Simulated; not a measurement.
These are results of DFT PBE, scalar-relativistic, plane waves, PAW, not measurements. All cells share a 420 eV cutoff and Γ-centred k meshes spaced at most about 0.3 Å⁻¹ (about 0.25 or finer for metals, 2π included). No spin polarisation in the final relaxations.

These are static total energies at zero pressure. All come from trial cells, and lower structures may exist.

Problem. Order these relaxed structures of SiCl₅ by energy, lowest first, with the energy over the lowest of them.
A.

```xyz
6
Lattice="6.4267 0.0000 0.0000 -3.2134 5.5657 0.0000 0.0000 0.0000 4.7305" Properties=species:S:1:pos:R:3 pbc="T T T"
Si    0.0000    3.7105    0.0000
Cl    4.5295    1.0953    2.3653
Cl    3.2134    3.3750    2.3653
Cl    1.8972    1.0953    2.3653
Cl    0.0000    0.0000    0.0000
Cl    0.0000    3.7105    2.3653
```

B.

```xyz
6
Lattice="5.4369 0.0000 0.0000 -2.7185 4.7085 0.0000 0.0000 0.0000 7.4606" Properties=species:S:1:pos:R:3 pbc="T T T"
Si    0.0000    0.0000    0.0000
Cl    2.7185    0.0000    0.0000
Cl   -1.3592    2.3542    0.0000
Cl    1.3592    2.3542    0.0000
Cl    0.0000    3.1390    3.7303
Cl    2.7185    1.5695    3.7303
```

C.

```xyz
6
Lattice="6.3830 0.0000 0.0000 -3.1915 5.5278 0.0000 0.0000 0.0000 5.7538" Properties=species:S:1:pos:R:3 pbc="T T T"
Si    0.0000    0.0000    0.0000
Cl    0.0000    3.6852    2.8769
Cl    3.1915    1.8426    2.8769
Cl    1.9533    0.0000    0.0000
Cl   -0.9766    1.6916    0.0000
Cl    2.2149    3.8362    0.0000
```

D.

```xyz
6
Lattice="3.6522 0.0000 0.0000 -1.8261 3.1629 0.0000 0.0000 0.0000 13.7671" Properties=species:S:1:pos:R:3 pbc="T T T"
Si    1.8261    1.0543    6.8835
Cl    0.0000    0.0000    8.5087
Cl    1.8261    1.0543   11.8963
Cl    0.0000    0.0000    0.0000
Cl    1.8261    1.0543    1.8708
Cl    0.0000    0.0000    5.2584
```

Solution. C (0 meV/atom), D (587 meV/atom), B (841 meV/atom), A (881 meV/atom). Forms: C P-62m; D P-6m2; B P6/mmm; A P-6m2. Counting Cl atoms around Si (those within 1.25 times the shortest such distance or 1.15 times the sum of covalent radii, 1.27 where that leaves under three; the shortest distance is added where it exceeds 1.18 times the sum of covalent radii): C has Si 3; D has Si 6 from 2.7 Å; B has Si 6 from 2.7 Å; A has Si 2.

Weakly bound directions are ill-defined at this level, which has no dispersion term (P-62m, P-6m2 at 26.5 Å³/atom, P6/mmm, P-6m2 at 28.2 Å³/atom), and this can change margins and order among such cells. In P-62m, P-6m2 at 26.5 Å³/atom, P6/mmm, P-6m2 at 28.2 Å³/atom an odd number of electrons in the primitive cell allows no gap without spin; a larger cell or a magnetic state could open one. A magnetic state wasn't ruled out in cells without spin, among them P-62m, P-6m2 at 26.5 Å³/atom, P6/mmm, P-6m2 at 28.2 Å³/atom. Cells relaxed within their symmetry can be saddle points. Some candidate types were left out of the draw beforehand, so a known form may be missing.

Run times: 4 of the runs behind this (PBE cell relaxation; inputs of 6 atoms) took 1.9 to 2.9 min of wall time each, on one thread of Intel Xeon at 2.5 GHz (Skylake/Cascade Lake). Launch command: `dft run input.yaml --threads 1 --pin off --max-ram 2560MiB --backend cpu --events-out ev --progress --plain --runs-dir out`. The hosts were shared with other jobs. The program was a development build.
